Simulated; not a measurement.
## A Ga vacancy next to a N vacancy in wurtzite GaN, 94 atoms, charge 0

Method: DFT, PBEsol, PAW, plane waves.

Command:

```sh
dft run in.yaml --threads 8 --pin off --max-ram 118750MiB --runs-dir r --events-out ev --progress --plain --backend cuda --devices 0, --max-vram 170GiB
```

The input less its lattice and atoms (starting moments on atoms near the defect: 2 μB in all):

```yaml
crystal:
  symmetry: { detect: false }
kpoints:
  mp_grid: { grid: [1, 1, 1], shift: [0.25, 0.25, 0.25] }
hamiltonian:
  xc: pbesol
magnetization:
  spin_polarized: true
scf:
  occupations: { method: fermi_dirac, width: 0.01 }
relax:
  f_tol: 0.03
  max_steps: 80
  escape_saddle: false
  adjacent_minimum: "off"
output:
  forces: true
  eigenvalues: true
  populations: true
```

Start:

```xyz
94
Lattice="9.5482 0.0000 0.0000 0.0000 11.0254 0.0000 0.0000 0.0000 10.3712" Properties=species:S:1:pos:R:3 pbc="T T T"
Ga    1.5792    0.9137    2.5794
Ga    1.6118    0.8960    7.7964
Ga    0.0126    3.6487    2.5962
Ga    0.0085    3.7065    7.7776
Ga    4.7582    0.9368    2.6221
Ga    4.7398    0.9322    7.7747
Ga    3.1553    3.6256    2.5771
Ga    3.1441    3.6843    7.7604
Ga    1.5616    6.4507    2.6128
Ga    1.6234    6.4115    7.7817
Ga    0.0245    9.1909    2.6232
Ga    0.0168    9.1579    7.7726
Ga    7.9387    0.9091    2.5916
Ga    7.9808    0.9471    7.7641
Ga    6.3633    3.6574    2.5690
Ga    6.3859    3.6733    7.7862
Ga    4.7827    6.4206    2.6035
Ga    4.7795    6.4228    7.8038
Ga    3.1795    9.2171    2.5821
Ga    3.2111    9.1824    7.7477
Ga    7.9531    6.4495    2.5954
Ga    7.9735    6.4667    7.7804
Ga    6.3435    9.1873    2.5838
Ga    6.3791    9.1715    7.7681
Ga    9.5187    1.8521    5.1625
Ga    9.5255    1.8436    0.0195
Ga    3.2500    1.8522    5.1992
Ga    3.2070    1.8203    0.0206
Ga    1.6255    4.5670    5.1967
Ga    1.6039    4.5896    0.0102
Ga    9.5393    7.3504    5.1910
Ga    9.5022    7.3369   10.3402
Ga    6.3991    1.8396    5.1829
Ga    6.3689    1.8223   10.3545
Ga    4.7709    4.6222   10.3550
Ga    3.1702    7.3710    5.1767
Ga    3.1966    7.3618   10.3455
Ga    1.5869   10.1325    5.1687
Ga    1.6095   10.0655    0.0127
Ga    7.9544    4.5935    5.1612
Ga    7.9713    4.5992   10.3398
Ga    6.3931    7.3189    5.1924
Ga    6.3812    7.3229   10.3509
Ga    4.7775   10.1497    5.2326
Ga    4.8168   10.1235   10.3588
Ga    7.9495   10.1057    5.1969
Ga    7.9756   10.0874   10.3677
N     0.0349    1.8595    1.9594
N     9.4977    1.8187    7.1478
N     3.1715    1.8208    1.9419
N     3.1723    1.8106    7.1668
N     1.5947    4.5858    2.0014
N     1.6193    4.6068    7.1480
N     0.0490    7.3287    1.9093
N     0.0228    7.3402    7.1619
N     6.3171    1.8411    1.9634
N     6.3375    1.8453    7.1205
N     4.7819    4.5932    1.9788
N     3.1633    7.3605    1.9596
N     3.1888    7.3782    7.1317
N     1.6044   10.0896    1.9932
N     1.5760   10.1422    7.1767
N     7.9690    4.5834    1.9255
N     7.9867    4.5377    7.1204
N     6.3498    7.3468    1.9427
N     6.3988    7.3808    7.1433
N     4.7713   10.1258    1.9689
N     4.7729   10.1029    7.0990
N     7.9769   10.0971    1.9570
N     7.9678   10.1018    7.1296
N     1.5766    0.9347    4.5480
N     1.6115    0.9150    9.7103
N     9.5302    3.6792    4.5388
N     9.5263    3.6685    9.7507
N     4.7619    0.9169    4.5443
N     4.7627    0.9262    9.7247
N     3.1746    3.6780    4.5491
N     3.2214    3.6514    9.7165
N     1.6025    6.4284    4.5397
N     1.6115    6.4295    9.7411
N     9.5453    9.2102    4.5091
N     0.0124    9.1906    9.6964
N     7.9148    0.9069    4.5409
N     7.9875    0.9240    9.7218
N     6.3789    3.6674    4.5187
N     6.3724    3.6538    9.7518
N     4.7848    6.4203    4.5317
N     4.7709    6.4239    9.7131
N     3.2121    9.2190    4.5554
N     3.2058    9.1556    9.7299
N     8.0073    6.4408    4.5406
N     7.9729    6.4637    9.7769
N     6.3823    9.1580    4.5483
N     6.3533    9.1884    9.7654
```

Steps:

```
 step  energy less the first (eV)  largest force component (eV/Å)
start                       0.000                           1.657
    1                      -1.231                           0.849
    2                      -1.655                           0.547
    3                      -1.698                           0.063
    4                      -1.700                           0.034
    5                      -1.701                           0.007
```

End:

```
Ga N
1.0
     9.54824    0.00000    0.00000
     0.00000   11.02535    0.00000
     0.00000    0.00000   10.37124
Ga N
47 47
Cartesian
  1.6036 0.9221 2.5965
  1.6072 0.9329 7.7787
  0.0051 3.6807 2.5975
  0.0050 3.6695 7.7772
  4.7801 0.9159 2.5906
  4.7794 0.9157 7.7811
  3.1916 3.6776 2.5956
  3.2688 3.7296 7.7772
  1.5958 6.4297 2.5893
  1.5909 6.4354 7.7850
  0.0049 9.1926 2.5935
  0.0026 9.1989 7.7833
  7.9564 0.9235 2.5978
  7.9506 0.9369 7.7782
  6.3681 3.6769 2.5993
  6.2883 3.7278 7.7789
  4.7798 6.4195 2.5916
  4.7787 6.3084 7.7754
  3.1882 9.1764 2.5952
  3.2014 9.1653 7.7800
  7.9618 6.4292 2.5896
  7.9621 6.4310 7.7818
  6.3714 9.1772 2.5962
  6.3577 9.1671 7.7794
  0.0058 1.8431 5.1795
  0.0061 1.8376 0.0046
  3.2081 1.8411 5.1930
  3.1919 1.8360 10.3663
  1.6086 4.6156 5.1975
  1.5949 4.5955 10.3647
  0.0014 7.3551 5.1840
  0.0040 7.3541 0.0043
  6.3527 1.8486 5.1895
  6.3678 1.8357 10.3674
  4.7798 4.5915 0.0208
  3.1800 7.3250 5.1952
  3.1870 7.3440 10.3659
  1.5955 10.1011 5.1920
  1.5999 10.1068 0.0004
  7.9373 4.6087 5.1927
  7.9640 4.5954 10.3661
  6.3734 7.3299 5.1920
  6.3718 7.3444 10.3655
  4.7803 10.0945 5.1811
  4.7798 10.1002 0.0046
  7.9618 10.1079 5.1909
  7.9588 10.1082 0.0007
  0.0067 1.8381 1.9589
  0.0057 1.8361 7.1349
  3.1931 1.8346 1.9426
  3.2103 1.8743 7.1458
  1.5950 4.5961 1.9411
  1.6217 4.6005 7.1493
  0.0054 7.3545 1.9552
  0.0017 7.3574 7.1390
  6.3676 1.8331 1.9422
  6.3466 1.8769 7.1448
  4.7800 4.5892 1.9600
  3.1844 7.3447 1.9421
  3.2075 7.3056 7.1464
  1.6004 10.1070 1.9543
  1.6094 10.1042 7.1458
  7.9662 4.5966 1.9411
  7.9326 4.5911 7.1462
  6.3747 7.3453 1.9418
  6.3475 7.3080 7.1447
  4.7796 10.0990 1.9573
  4.7787 10.1016 7.1360
  7.9597 10.1081 1.9546
  7.9470 10.1113 7.1455
  1.6010 0.9110 4.5531
  1.5977 0.9202 9.7293
  0.0054 3.6852 4.5551
  0.0051 3.6729 9.7254
  4.7798 0.9058 4.5462
  4.7789 0.9100 9.7293
  3.0466 3.5989 4.4898
  3.1949 3.6790 9.7338
  1.5860 6.4384 4.5441
  1.5903 6.4338 9.7305
  0.0042 9.1920 4.5483
  0.0040 9.1918 9.7339
  7.9629 0.9156 4.5530
  7.9607 0.9214 9.7290
  6.5020 3.6012 4.4886
  6.3635 3.6782 9.7351
  4.7756 6.5887 4.4830
  4.7783 6.4191 9.7344
  3.1821 9.1810 4.5506
  3.1884 9.1816 9.7300
  7.9665 6.4367 4.5449
  7.9656 6.4325 9.7286
  6.3780 9.1852 4.5514
  6.3691 9.1823 9.7296
```

Self-consistency was reached.

Time: 8 s of wall time on one NVIDIA GB200 with 8 processor threads, on a host shared with other runs; peak host memory 2.1 GiB.

(1) How much energy did the relaxation gain, and which atom moved most?

The moment started at 2 μB and ended at 2.0 μB; no other spin state is shown. The one k point has no symmetry partners, which can distort the end along one axis.

Answers

(1) 1.70 eV in 5 steps, from a start with small random displacements; atom 87 (N) moved 0.18 Å, the median atom 0.04 Å (drift of the whole cell removed).
